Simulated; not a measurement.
Theory: DFT PBE, scalar-relativistic, plane waves, PAW. All cells share a 420 eV cutoff and Γ-centred k meshes spaced about 0.3 Å⁻¹ or finer (0.25 for metals, 2π included). No spin polarisation.

Temperature and zero-point effects are left out.

Compare these two cells of Ba₃Bi₂, each relaxed at this level.

A.

```
Ba Bi
1.0
    -2.60057    4.35869    4.83539
     2.60057   -4.35869    4.83539
     2.60057    4.35869   -4.83539
Ba Bi
3 2
Direct
  0.68795 0.68795 0.00000
  0.31205 0.31205 0.00000
  0.00000 0.50000 0.50000
  0.27108 0.00000 0.27108
  0.72892 0.00000 0.72892
```

B.

```
Ba Bi
1.0
     2.90966    1.67990    7.68536
    -2.90966    1.67990    7.68536
     0.00000   -3.35979    7.68536
Ba Bi
3 2
Direct
  0.00000 0.00000 0.00000
  0.77822 0.77822 0.77822
  0.22178 0.22178 0.22178
  0.59574 0.59574 0.59574
  0.40426 0.40426 0.40426
```

Question: Which is lower in energy, and by how much?

Answer: A is lower, by 28 meV/atom. A has space group Immm (No. 71), 43.8 Å³/atom and no gap on its mesh; B has space group R-3m (No. 166), 45.1 Å³/atom and no gap. Counting all near atoms (those within 1.25 times the shortest distance at each site; a plus sign parts nearer from farther groups; a slash parts the counts of unlike sites), A has Ba 4+4/9, Bi 9 and B has Ba 3+7/6+6, Bi 6+1. In A, Ba on a site of symmetry mm2 has 1 Ba at 3.64 Å, 6 Bi at 3.75–3.83 Å, 2 Ba at 3.98 Å and 2 Ba at 4.72 Å; Ba on a site of symmetry mmm is surrounded by 4 Bi at 3.51 Å, 4 Ba at 3.98 Å and 4 Ba at 4.72 Å; Bi is surrounded by 2 Ba at 3.51 Å, 6 Ba at 3.75–3.83 Å and 1 Bi at 3.99 Å. In B, Ba on a site of symmetry -3m is surrounded by 6 Bi at 3.74 Å and 6 Ba at 4.23 Å; Ba on a site of symmetry 3m is surrounded by 3 Bi at 3.49 Å, 1 Bi at 4.21 Å and 6 Ba at 4.21–4.23 Å; Bi has 3 Ba at 3.49 Å and 3 Ba at 3.74 Å. Both come from trial cells of a structure search, whose lowest cell (P-3m1, 47.4 Å³/atom) lies 123 meV/atom below the lower of the two.

For metals, differences of a few meV/atom aren't resolved. Spin–orbit coupling, which can matter for Bi, is left out. The zero gap of R-3m may come from the functional, which often closes small gaps, or the cell may be a true semimetal. Cells relaxed within their symmetry can be saddle points. Some structure types and database cells were kept out of the candidates from the start, so a known form may be missing.

Run times: 3 of the runs behind this (PBE cell relaxation; inputs of 5 atoms) needed 26 s to 2.3 min of wall time each, on one thread of AMD EPYC 9R45 (Zen 5). Launch command: `dft run input.yaml --threads 1 --pin off --max-ram 2560MiB --backend cpu --events-out ev --progress --plain --runs-dir out`. The hosts were shared, and the program was a development build.
